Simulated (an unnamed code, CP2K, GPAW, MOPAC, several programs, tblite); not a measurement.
## Many methods on one cell: Al2InN3 (ordering on zincblende)

Al2InN3 as one 6-atom ordering (Imm2) on the zincblende lattice, relaxed with r2SCAN in the unnamed code, was computed with several methods. It is orthorhombic, Imm2 (No. 44); a = 3.212 Å, b = 9.715 Å, c = 4.579 Å in the conventional setting, 11.91 Å³ an atom. Around Al lie 4 N at 1.88–1.92 Å; around N lie 3 Al at 1.89–1.92 Å and 1 In at 2.17 Å; around In lie 4 N at 2.13–2.17 Å; around N lie 2 Al at 1.88 Å and 2 In at 2.13 Å. No spin polarisation. The prototype was imposed, so other structures may be more stable.

```cif
data_structure
_symmetry_space_group_name_H-M 'Imm2'
_symmetry_Int_Tables_number 44
_cell_length_a 3.2116
_cell_length_b 9.7153
_cell_length_c 4.5792
_cell_angle_alpha 90.000
_cell_angle_beta 90.000
_cell_angle_gamma 90.000
_cell_volume 142.88
loop_
_atom_site_label
_atom_site_type_symbol
_atom_site_symmetry_multiplicity
_atom_site_Wyckoff_symbol
_atom_site_fract_x
_atom_site_fract_y
_atom_site_fract_z
_atom_site_occupancy
Al1 Al 4 d 0.50000 0.17039 0.50122 1
N1 N 4 d 0.00000 0.18316 0.27418 1
In1 In 2 a 0.00000 0.00000 0.00315 1
N2 N 2 b 0.50000 0.00000 0.69606 1
```

Gaps and times are for a single point on this cell; volume and bulk modulus come from each method's own relaxation or energy curve at fixed shape, which is too stiff where a cell has free coordinates or axes. Times are rough, from shared hosts (Arm Neoverse V1), and each method has its own mesh and cell size. A double dagger marks a value from a curve with shape and coordinates held. PM6 (MOPAC), PM7 (MOPAC), GFN2-xTB (tblite) treat a cluster of cells at its zone centre, which samples few k points: where these miss a band edge, the gap comes out too large for that reason alone. Gaps from k meshes are read at a limited set of points (mesh, symmetry points, PBE's band edges), so each method's own least gap may be somewhat smaller. xTB and the PM methods were fitted mostly to molecules, and can miss a solid's gap by electronvolts. Minimal bases can be far off for gaps. GLLB-SC's gap includes the derivative discontinuity. d marks a direct gap, i an indirect one (no mark: not told apart), a dash a value that wasn't computed or didn't pass its checks.

```
                          method              kind  gap (eV)  own volume (Å³/atom)  bulk modulus (GPa)  atoms computed  processor time
light PBE (260 eV, its own mesh)  light plane-wave    1.62 i                     –                   –               6           2.6 s
                     PM7 (MOPAC)    semi-empirical      8.89                     –                   –              72               –
                     PM6 (MOPAC)    semi-empirical      8.36                     –                   –              72               –
               GFN2-xTB (tblite)     tight binding      1.72                11.24‡                156‡              72               –
                  PBE/SZV (CP2K)       small basis    1.88 d                12.93‡                149‡               6               –
                             PBE         semilocal    1.77 i                 12.20                167‡               6            33 s
                          r2SCAN         semilocal    2.19 i                 11.91                186‡               6            72 s
                  GLLB-SC (GPAW)   model potential      2.90                     –                   –               6               –
                 PBE/DZVP (CP2K)       small basis    1.84 i                12.26‡                165‡               6               –
```

Against r2SCAN (2.19 eV) the nearest gap at the points sampled is that of PBE/SZV (CP2K) (-0.31 eV) and the farthest that of PM7 (MOPAC) (+6.70 eV). r2SCAN is only a yardstick of convenience: semilocal gaps usually lie below measured ones, which GLLB-SC and hybrids aim to mend.

Volumes against r2SCAN's: PBE +2.5 %.

Runs without a result: GFN1-xTB (tblite) (single point).

Spin-orbit coupling is left out.
